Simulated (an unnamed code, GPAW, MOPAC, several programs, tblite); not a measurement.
**GeClI (Janus 2H monolayer) from semi-empirical methods to plane-wave DFT**

GeClI as a Janus 2H monolayer, relaxed with r2SCAN in the unnamed code, was computed with several methods. The sheet's in-plane cell has a = 3.972 Å, b = 3.972 Å (γ = 120.0°), and its outermost atoms lie 3.53 Å apart along the normal. Ge has 3 Cl at 2.77 Å and 3 I at 3.02 Å; Cl has 3 Ge at 2.77 Å; I has 3 Ge at 3.02 Å. The structure was generated, not taken from experiment, and needn't be the ground state; spin polarisation is off.

```
CELL_PARAMETERS angstrom
3.97186 0.00000 0.00000
-1.98593 3.43973 0.00000
0.00000 0.00000 29.96697
ATOMIC_POSITIONS crystal
Ge 0.33333 0.66667 0.30485
Cl 0.66667 0.33333 0.35692
I 0.66667 0.33333 0.23922
```
Two periodic directions, a and b.

Gaps and times are for a single point on this cell. Times are rough, from shared hosts (Arm Neoverse V1), and each method has its own mesh and cell size. PM6 (MOPAC), PM7 (MOPAC), GFN1-xTB (tblite), GFN2-xTB (tblite) treat a cluster of cells at its zone centre, which samples few k points: where these miss a band edge, the gap comes out too large for that reason alone. Gaps from k meshes are read at a limited set of points (mesh, symmetry points, PBE's band edges), so each method's own least gap may be somewhat smaller. xTB and the PM methods were fitted mostly to molecules, and can miss a solid's gap by electronvolts. Minimal bases can be far off for gaps. GLLB-SC's gap includes the derivative discontinuity. d marks a direct gap, i an indirect one (no mark: not told apart), a dash a value that wasn't computed or didn't pass its checks.

```json
{"method": "GFN1-xTB (tblite)", "kind": "tight binding", "gap (eV)": "2.85", "atoms computed": "27"}
{"method": "GFN2-xTB (tblite)", "kind": "tight binding", "gap (eV)": "3.52", "atoms computed": "27"}
{"method": "PM7 (MOPAC)", "kind": "semi-empirical", "gap (eV)": "7.46", "atoms computed": "27"}
{"method": "PM6 (MOPAC)", "kind": "semi-empirical", "gap (eV)": "6.04", "atoms computed": "27"}
{"method": "PBE/single zeta (GPAW)", "kind": "small basis", "gap (eV)": "2.65 i", "atoms computed": "3"}
{"method": "light PBE (260 eV and a coarse mesh)", "kind": "light plane-wave", "gap (eV)": "2.45 i", "atoms computed": "3", "processor time": "5.4 s"}
{"method": "PBE", "kind": "semilocal", "gap (eV)": "2.45 i", "atoms computed": "3", "processor time": "26 s"}
{"method": "r2SCAN", "kind": "semilocal", "gap (eV)": "2.72 i", "atoms computed": "3", "processor time": "73 s"}
{"method": "GLLB-SC (GPAW)", "kind": "model potential", "gap (eV)": "3.87", "atoms computed": "3"}
```

Against r2SCAN (2.72 eV) and with closed or daggered gaps left aside, the nearest gap at the points sampled is that of PBE/single zeta (GPAW) (-0.07 eV) and the farthest that of PM7 (MOPAC) (+4.74 eV). r2SCAN is only a yardstick of convenience: semilocal gaps usually lie below measured ones, which GLLB-SC and hybrids aim to mend.

Spin-orbit coupling is left out, which matters wherever the heavy atoms make up the band edges.
